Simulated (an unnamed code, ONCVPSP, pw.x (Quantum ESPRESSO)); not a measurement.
# Equation-of-state test of one ONCV potential (Ti (Z = 22))

* Element: Ti
* Generator: ONCVPSP 4.0.1.1 (patched build)
* Type: optimised norm-conserving Vanderbilt (ONCV)
* Functional: LDA (Perdew-Wang 92)
* Relativity: scalar-relativistic
* Frozen core: [Ne] 3s2
* Valence charge: 10
* Reference configuration: 3p6 3d2 4s2
* Partial waves: 4s: rc 3.05 bohr, ncon 4, nbas 8, qcut 2.1 1/bohr, 3 projectors, debl 1.7 Ha; 3p: rc 1.50 bohr, ncon 4, nbas 8, qcut 8.3 1/bohr, 1 projector; 3d: rc 2.50 bohr, ncon 3, nbas 7, qcut 7.2 1/bohr, 2 projectors, debl 3.6 Ha
* Local potential: polynomial inside 1.40 bohr (lpopt 5, dvloc0 3.5 Ha)
* Core correction: Teter function, fcfact 4, rcfact 1.45

Atomic tests: cutoffs needed: 21 Ha and 25 Ha (the cutoffs (Ha) at which the residual kinetic energy of the hardest occupied pseudo-wave falls to 1 and 0.1 mHa per electron); ghost test: no bound ghost flagged; GHOST(+) flagged for s at 108.7 eV; largest excitation error: +232 meV (all-electron minus pseudo) for 3p6 3d1 4s0, out of 4 test configurations.

Crystal test: bcc Ti in pw.x 7.5, no spin, 15³ k-points, Fermi–Dirac smearing 0.01 Ry, cutoffs 60/240 Ry. The reference is all-electron LAPW (unnamed code) with the same functional, mesh and smearing; V0 and B0 come from Birch–Murnaghan fits to the pressures at five volumes. Errors are pseudo minus all-electron; Δ is the rms difference of the E(V) curves that follow from these fits, minima aligned, over ±6 % about the mean V0. Mesh and smearing are coarse, so the numbers serve the comparison and aren't converged zero-temperature values; the lattice is a test structure that the element need not adopt.

All-electron: a0 = 3.173 Å (V0 = 15.97 Å³/atom), B0 = 117.6 GPa.

How far does the potential miss the all-electron equation of state?

mean pressure error (GPa): +0.67; a0 (Å): 3.179; a0 error (%): +0.20; B0 error (%): -3.2; Δ (meV/atom): 2.4. The largest radius (3.05 bohr) exceeds half the bond length (2.59 bohr), so the spheres overlap, which is one possible source of error among others.

```
V (Å³/atom)  P all-electron (GPa)  P pseudo (GPa)
     15.124                  6.96            7.51
     15.522                  3.47            4.10
     15.920                  0.34            1.04
     16.318                 -2.48           -1.76
     16.716                 -5.00           -4.27
```

At the middle volume, how do free energy and pressure move when the wave cutoff is lowered (ecutrho kept at four times it)?

```
cutoff (Ry)  shift of F (meV/atom)  shift of P (GPa)
         27                +4620.4           -180.31
         36                 +615.9            -34.57
         48                  +31.2             -2.65
```

The run at the middle volume (120 k-points, 7 iterations) took about 8.6 s on one core of a shared host (Neoverse-V2, 96 threads, 742 GiB, load 44).
